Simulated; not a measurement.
## Computed Hubbard U of YbPd under several protocols (linear response)

```
Yb Pd
1.0
     3.44700    0.00000    0.00000
     0.00000    3.44700    0.00000
     0.00000    0.00000    3.44700
Yb Pd
1 1
Direct
  0.00000 0.00000 0.00000
  0.50000 0.50000 0.50000
```

Plane waves and PAW, scalar-relativistic (no spin–orbit coupling), 8×8×8 k-mesh, space group Pm-3m; spin: none. U acts on the Yb 4f shell and is computed by perturbation theory on the q mesh given, once.

(1) What U results, and how much does the protocol matter?

Results:

(1) 
```json
{"functional": "PBE", "mode": "one shot", "start": "U = 0", "q mesh": "2×2×2", "projectors": "all electron orthogonalised atomic", "cutoff (eV)": "420", "U (eV)": "Yb 4f: 6.95", "occupation in the last response cycle": "13.67", "gap with U": "zero (metallic on this mesh)"}
{"functional": "PBE", "mode": "one shot", "start": "U = 0", "q mesh": "2×2×2", "projectors": "all electron atomic", "cutoff (eV)": "420", "U (eV)": "Yb 4f: 6.88", "occupation in the last response cycle": "13.70", "gap with U": "zero (metallic on this mesh)"}
```

U is the difference of the inverse responses of the shell's occupation to a shift of its level, χ0⁻¹ − χ⁻¹. For the run that gives 6.88 eV: 1/(-3.145) − 1/(-0.1385) = -0.32 + 7.22 = 6.90 eV (rounding, and the run's inverting the responses of all sites together, shift the last digit). χ0 is the response at fixed potentials; the self-consistent χ is smaller in size, because the electrons' repulsion opposes the change. With all else alike, changing the projectors from all electron orthogonalised atomic to all electron atomic moves U by -0.07 eV. Of 5 runs of this kind 3 are left out: 2 didn't converge, 1 repeats the settings of a row above.

Caveats: an open f shell is run without spin, which isn't its ground state (for Yb and Ce it stands in for a mixed valence); filled bands differ between k-points; near a full or half-full shell U depends strongly on the state from which it is measured; the cell was built on a prototype listed for this compound, which may not be its ambient form; the q mesh wasn't varied.

Timing: of two timed runs behind this (inputs of 2 atoms), the shorter needed 24 s of wall time and the longer 26 s, on 4 threads of Intel Xeon Platinum 8175M (Skylake/Cascade Lake). Launch command: `dft run input.yaml --threads 4 --pin off --max-ram 6144MiB --backend cpu --events-out ev --progress --plain --runs-dir out`. The hosts were shared, and the program was a development build.
